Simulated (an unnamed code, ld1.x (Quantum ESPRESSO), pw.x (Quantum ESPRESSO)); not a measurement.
# From atom to crystal: ultrasoft potential for P

- Element: phosphorus
- Generator: ld1.x (Quantum ESPRESSO) 7.5
- Type: ultrasoft
- Functional: PBE
- Relativity: scalar-relativistic
- Frozen core: [Ne]
- Valence charge: 5
- Reference configuration: 3s2 3p3
- Partial waves: 3s (bound): rcut 1.25, rcutus 1.60 bohr; 3s channel at -0.7 Ry: rcut 1.25, rcutus 1.60 bohr; 3p (bound): rcut 1.85, rcutus 2.15 bohr; 3p channel at 0.1 Ry: rcut 1.85, rcutus 2.15 bohr; 3d channel at 0.25 Ry: rcut 1.45, rcutus 2.00 bohr; 3d channel at 2.25 Ry: rcut 1.45, rcutus 2.00 bohr
- Local potential: all-electron potential smoothed inside 1.30 bohr (lloc = -2)
- Core correction: a·sin(br)/r model core inside 0.95 bohr
- Augmentation charge: built from norm-conserving waves at rcut, not smoothed further

Atomic tests: cutoffs needed: 12 Ry and 18 Ry (the cutoffs (Ry, on a coarse ladder) from which the occupation-weighted sum of valence levels, in a spherical-Bessel basis at the reference potential, stays within 10 and 1 mRy of its value at 400 Ry); ghost test: no extra level below or beside the all-electron valence levels (s, p, d, f tested) (spherical-Bessel basis up to 400 Ry, 20 bohr box); largest excitation error: +131 meV (all-electron minus pseudo) for 3s1 3p0, out of 7 test configurations.

Crystal test: bcc P in pw.x 7.5, no spin, 15³ k-points, Fermi–Dirac smearing 0.01 Ry, cutoffs 40/600 Ry. The reference is all-electron LAPW (unnamed code) with the same functional, mesh and smearing; V0 and B0 come from Birch–Murnaghan fits to the pressures at five volumes. Errors are pseudo minus all-electron; Δ is the rms difference of the E(V) curves that follow from these fits, minima aligned, over ±6 % about the mean V0. Mesh and smearing are coarse, so the numbers serve the comparison and aren't converged zero-temperature values; the lattice is a test structure that the element need not adopt.

All-electron: a0 = 3.052 Å (V0 = 14.22 Å³/atom), B0 = 95.6 GPa.

Task: How far does the potential miss the all-electron equation of state?

Result: mean pressure error (GPa): +0.08; a0 (Å): 3.053; a0 error (%): +0.03; B0 error (%): -0.1; Δ (meV/atom): 0.3.

```
V (Å³/atom)  P all-electron (GPa)  P pseudo (GPa)
     13.593                  4.70            4.79
     13.950                  1.90            1.99
     14.308                 -0.58           -0.50
     14.666                 -2.78           -2.71
     15.023                 -4.74           -4.67
```

Task: At the middle volume, how do free energy and pressure move when the wave cutoff is lowered (ecutrho held at 600 Ry)?

Result:

| cutoff (Ry) | shift of F (meV/atom) | shift of P (GPa) |
| --- | --- | --- |
| 18 | +18.4 | -0.27 |
| 24 | +7.3 | -0.13 |
| 32 | +1.0 | -0.07 |

The run at the middle volume (120 k-points, 6 iterations) took about 6.5 s on one core of a shared host (Neoverse-V2, 96 threads, 742 GiB, load 48).
